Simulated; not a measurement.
# Ba3Ga2S6: Ba-137 nuclear quadrupole resonance

Cell: a refined structure from the COD, its atoms then relaxed with PBE in this cell.

Space group C2/c (No. 15); a = 9.0890, b = 14.4770, c = 9.0280 Å, β = 91.81°.

| site | Wyckoff | site symmetry | x | y | z |
| --- | --- | --- | --- | --- | --- |
| Ba1 | 8f | 1 | 0.4049 | 0.8617 | 0.4917 |
| Ba5 | 4e | 2 | 0.5000 | 0.5357 | 0.2500 |
| Ga | 8f | 1 | 0.8176 | 0.1624 | 0.9303 |
| S11 | 8f | 1 | 0.5631 | 0.6412 | 0.9580 |
| S15 | 8f | 1 | 0.3207 | 0.9524 | 0.1694 |
| S19 | 8f | 1 | 0.7230 | 0.8082 | 0.6686 |

One atom of each set is listed; the run and its k-mesh use a cell of 22 atoms with edges of 8.55, 8.55, 9.03 Å.

Computed with an electronic-structure code: DFT, r2SCAN, plane waves and PAW, scalar-relativistic, 500 eV cutoff, Γ-centred 4×4×3 k-points, Fermi–Dirac smearing 0.02 eV.

Ba-137: I = 3/2, Q = 236.0 mb (year-2017 value). Static lattice, zero field.

(1) At which frequencies do the Ba-137 NQR lines lie?

(2) And for ¹³⁵Ba (I = 3/2, Q = 153.0 mb) on Ba5?

Results:

(1) For I = 3/2 there is one line, ν = (|C_Q|/2)(1 + η²/3)^½.

```json
{"site": "Ba1", "atoms": "4", "V_zz (10²¹ V/m²)": "7.39", "C_Q (MHz)": "42.2", "η": "0.38", "line frequencies (MHz)": "21.6"}
{"site": "Ba5", "atoms": "2", "V_zz (10²¹ V/m²)": "8.28", "C_Q (MHz)": "47.3", "η": "0.81", "line frequencies (MHz)": "26.1"}
```

(2) C_Q scales with Q to 30.6 MHz, with lines at 16.9 MHz.

The largest force is 0.3 eV/Å, so the atoms aren't at the calculated equilibrium and relaxing them would move these values. Without spin–orbit coupling (the program notes it for Ba) the gradients can shift by some per cent, and by up to a factor of two, as the program warns.

Hardware: 1 thread of Arm Neoverse V2 (aarch64; 8 cores open to the job, memory cap 3.0 GiB, no GPU), a shared host with a load of 0.9 a core. Wall time 3.9 min, CPU time 3.9 min, peak memory 2.5 GiB.
